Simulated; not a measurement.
The calculation used DFT PBE, scalar-relativistic, plane waves, PAW. Each cell gets a short relaxation within its symmetry: 420 eV, a coarse mesh through Γ, smearing of 0.2 eV, at most 16 steps to 0.08 eV/Å and 0.8 GPa. No spin polarisation. Energies are free energies per atom, good to about 0.1 eV/atom between metallic cells, end volumes are rough, and groups of ends are read at 0.1 Å.

Two unrelaxed guesses for Ga₂AsSe₄:

A.

```
CELL_PARAMETERS angstrom
5.10370 0.00000 0.00000
-2.55185 4.41994 0.00000
0.00000 0.00000 9.08349
ATOMIC_POSITIONS crystal
Ga 0.00000 0.00000 0.24556
Ga 0.00000 0.00000 0.75444
As 0.00000 0.00000 0.50000
Se 0.50000 0.00000 0.00000
Se 0.00000 0.50000 0.00000
Se 0.50000 0.50000 0.00000
Se 0.00000 0.00000 0.00000
```

B.

```
CELL_PARAMETERS angstrom
7.44000 -1.90000 0.00000
7.44000 1.90000 0.00000
-2.60311 0.00000 5.84669
ATOMIC_POSITIONS crystal
Ga 0.26000 0.26000 0.28000
Ga 0.74000 0.74000 0.72000
As 0.00000 0.00000 0.00000
Se 0.36000 0.36000 0.02000
Se 0.88000 0.88000 0.55000
Se 0.64000 0.64000 0.98000
Se 0.12000 0.12000 0.45000
```

Question: Which is lower as given, and which after relaxing?

Answer: As given, B is lower by 1.44 eV/atom. Relaxed, B is lower by 0.99 eV/atom, so the order holds. A goes from P6/mmm at 29.3 Å³/atom to P6/mmm at 40.4 Å³/atom and gains 0.49 eV/atom. B goes from C2/m at 23.6 Å³/atom to C2/m at 22.9 Å³/atom and gains 0.05 eV/atom. The closest pair in A goes from Ga–Se at 2.23 Å to Ga–As at 2.29 Å. The closest pair in B goes from Ga–Se at 2.65 Å to Ga–Se at 2.59 Å. At the end: the shortest distance is 2.29 Å (Ga–As) in A and 2.59 Å (Ga–Se) in B.

Run times: of two of the runs behind this (PBE cell relaxation; inputs of 7 atoms), the shorter needed 44 s of wall time and the longer 80 s, on one thread of Intel Xeon Platinum 8375C (Ice Lake). Launch command: `dft run input.yaml --threads 1 --pin off --max-ram 2560MiB --backend cpu --events-out ev --progress --plain --runs-dir out`. The hosts were shared, and the program was a development build.
